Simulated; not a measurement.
Input

```yaml
crystal:
  lattice:
    - [3.4144329972, 0.0, 0.0]
    - [0.0, 3.4144329972, 0.0]
    - [0.0, 0.0, 3.4144329972]
  atoms:
    - { symbol: Na, position: [0.0, 0.0, 0.0] }
hamiltonian:
  xc: pbe
  pseudopotentials:
    kind: paw_fr
    paw:
      Na: "pseudopotentials/Na.paw"
basis:
  ecutwfc: 420
  fft_grid_basis: typed
kpoints:
  mp_grid: { grid: [9, 9, 9], shift: [0, 0, 0] }
magnetization:
  noncollinear: true
  spin_orbit: true
scf:
  occupations: { method: fermi_dirac, width: 0.1 }
```

and its output:

```
Engine: dft, x86_64-unknown-linux-gnu
Pseudopotentials: kind: paw_fr
Pseudopotential: Na, paw_fr, valence charge 9, recommended cutoff 420 eV (normal) 
Functional definition: PBE
  parameter kappa = 0.804
  parameter beta = 0.06672455060314922
  exchange = pbe_x(kappa = kappa, mu = beta*pi^2/3)
  correlation = pbe_c(beta = beta)
non-collinear run that drives no moment, with spin-orbit: no starting moment large enough to seed its density (crystal.atoms[].spin), no starting occupations that ask for one, no magnetisation constraint and no magnetic field, so the semilocal B_xc is pinned to zero
Crystal: 1 atoms, lattice volume = 39.807 Å³
Basis set: ecut = 420 eV, 751 PW (Γ)
Bands: 18, of which v1, the nominal top of the filled ones, is band 9 counted from 1 (8 counted from 0)
Symmetry: 48 space group operations + 48 with time reversal
Magnetic group: BNS 221.93 (UNI 1595), of the structure as read, at distance tolerance 3.4e-5 Å
k-points: 35 of 729
Projection manifold: j_resolved (fully-relativistic pseudo-atomic orbitals)
Non-local potential: Na, projectors of the file, l = 0: 3, l = 1: 4, l = 2: 2
PAW form: soft (Blöchl's): semilocal exchange-correlation on the pseudo side does not see the compensation charge
PAW one-centre angular grid: Na, 110 points (default); XC on 185 of its mesh's 2595 points in the sphere
Initial density: superposition of atomic densities (chi_scale 0.1, normalization cell)
Initial wavefunctions: pseudopotential atomic-orbital guess
Functional: x = pbe(κ = 0.804, μ = 0.2195149727645171), c = pbe(β = 0.06672455060314922)
SCF iter   1: F=—  HF=-1486.330583 eV  |F-HF|=—  |Δ(HF+E_count)|=         —  Δρ=4.22e-3  dr2=1.63e-2  dr2_m=0.00e0 (ungated)  ethr=3.10e-3  |M|=0.00e0 ∫|m|=0.00e0 μB  |m|>n=0.0e0 m-floor=0.0e0 τ_xc=0.0e0  β_m=0.30  ⟨swp⟩=5.3  Hψ=1499  notcnv=0  defer=8
SCF iter   2: F=—  HF=-1486.328989 eV  |F-HF|=—  |Δ(HF+E_count)|=   1.59e-3  Δρ=3.43e-3  dr2=1.16e-2  dr2_m=0.00e0 (ungated)  ethr=1.81e-4  |M|=0.00e0 ∫|m|=0.00e0 μB  |m|>n=0.0e0 m-floor=0.0e0 τ_xc=0.0e0  β_m=0.42  ⟨swp⟩=1.2  Hψ=461  notcnv=0  defer=20
SCF iter   3: F=—  HF=-1486.326863 eV  |F-HF|=—  |Δ(HF+E_count)|=   2.13e-3  Δρ=1.41e-3  dr2=2.05e-3  dr2_m=0.00e0 (ungated)  ethr=1.29e-4  |M|=0.00e0 ∫|m|=0.00e0 μB  |m|>n=0.0e0 m-floor=0.0e0 τ_xc=0.0e0  β_m=0.68  ⟨swp⟩=1.2  Hψ=276  notcnv=0  defer=20
SCF iter   4: F=—  HF=-1486.326340 eV  |F-HF|=—  |Δ(HF+E_count)|=   5.23e-4  Δρ=8.14e-5  dr2=7.64e-7  dr2_m=0.00e0 (ungated)  ethr=2.28e-5  |M|=0.00e0 ∫|m|=0.00e0 μB  |m|>n=0.0e0 m-floor=0.0e0 τ_xc=0.0e0  β_m=0.84  ⟨swp⟩=1.2  Hψ=295  notcnv=0  defer=20
SCF iter   5: F=—  HF=-1486.326344 eV  |F-HF|=—  |Δ(HF+E_count)|=   4.32e-6  Δρ=1.76e-5  dr2=5.78e-8  dr2_m=0.00e0 (ungated)  ethr=1.11e-9  |M|=0.00e0 ∫|m|=0.00e0 μB  |m|>n=0.0e0 m-floor=0.0e0 τ_xc=0.0e0  β_m=0.91  ⟨swp⟩=3.0  Hψ=716  notcnv=0
SCF iter   6: F=-1486.326344 eV  HF=-1486.326344 eV  |F-HF|=1.63e-9  |Δ(HF+E_count)|=   1.95e-7  Δρ=1.02e-6  dr2=5.90e-10  dr2_m=0.00e0 (ungated)  ethr=6.42e-10  |M|=0.00e0 ∫|m|=0.00e0 μB  |m|>n=0.0e0 m-floor=0.0e0 τ_xc=0.0e0  ⟨swp⟩=1.0  Hψ=881  notcnv=0
SCF 1 converged in 6 iterations: F = -1486.326344 eV  dr2 = 5.90e-10
SCF converged after 6 iterations
Magnetization: |M| = 0.0000 μB,  M = (+0.0000, +0.0000, +0.0000) μB
Absolute magnetization: 0.0000 μB (∫|m|)
  site 0: m = (+0.0000, +0.0000, +0.0000) μB, |m| = 0.0000 μB  (R = 1.41 Å)
Free energy (F): -1486.326344 eV
Harris-Foulkes:  -1486.326344 eV  (|F-HF|=1.63e-9)
Internal energy: -1486.309191 eV  (E = F + TS)
E sigma→0 (E₀):  -1486.317767 eV
Entropy (-TS):   -0.017154 eV (-17.154 meV/atom)
Fermi energy:    1.441093 eV
--- Per-component energies (eV) ---
  E_band       = -245.328150
  E_kinetic    = 120.075297
  E_local      = -1479.439362  (includes V_loc(G=0)·N_el)
  E_nonlocal   = 115.094382
  E_hartree    = 544.014642
  E_xc         = -38.262109
  E_vxc        = -49.158606  (∫ρ·V_xc dr)
  E_paw        = -263.181196  (= ΣΔE_a)
  E_vpaw       = -39.929383  (= ΣTr[D̂ρ^β])
  E_aug_tail   = -0.000030  (compensation charges beyond the density's cutoff)
  E_ewald      = -484.610813
  E_smearing   = -0.017154  (= −TS)
  E_closure    = 0.000000  (closes the sum)
  Σ components = -1486.326344   (vs F -1486.326344, Δ=0.00e0)
```

Command:

```sh
dft run input.yaml --threads 1 --pin off --max-ram 3584MiB --backend cpu --events-out ev --progress --plain --runs-dir out
```

On 1 thread of Intel(R) Xeon(R) Platinum 8259CL CPU @ 2.50GHz (Skylake/Cascade Lake) (shared host) this took about 2.6 s of wall time and 2.6 s of CPU time.
